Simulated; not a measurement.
Two states of EuPt3

```
CELL_PARAMETERS angstrom
4.45616 -0.05632 -0.16146
-0.05632 4.38357 0.01475
-0.16146 0.01475 4.46396
ATOMIC_POSITIONS crystal
Pt 0.02596 0.47374 0.49239
Pt 0.50391 0.01201 0.51474
Pt 0.50864 0.47172 0.00751
Eu 0.98130 0.03162 0.00632
```

The numbers come from plane-wave PAW DFT: PBE, 420 eV, 4×4×4 (shifted by 0.5, 0, 0 steps) k points, cold occupations (width 0.0284 eV). Nothing was relaxed.

State A: no moments (no spin polarisation). State B: Eu4 up (collinear spin).

Task: Which state is lower, and how do they differ?

Result: State B is lower by 1627.4 meV an atom at zero smearing.

| state | free energy (meV/atom) | largest moment in a small sphere (μB) | net moment (μB/cell) | gap on mesh (eV) | pressure (GPa) | largest force (eV/Å) |
| --- | --- | --- | --- | --- | --- | --- |
| A | 1627.2 | 0.00 | 0.00 | metal | -17.0 | 0.81 |
| B | 0.0 | 6.45 | 6.31 | metal | -14.0 | 1.21 |

Origin: a cell with some sites substituted, so it need not be a known compound. Caveats: the k mesh is coarse if the cell is a metal; atoms or cell far from equilibrium; f shells without a U or exact exchange are poorly placed; open f shell without moments.

Of two timed runs behind this (inputs of 4 atoms), the shorter needed 75 s of wall time and the longer 86 s, on one thread (processor not recorded). The program was a development build.
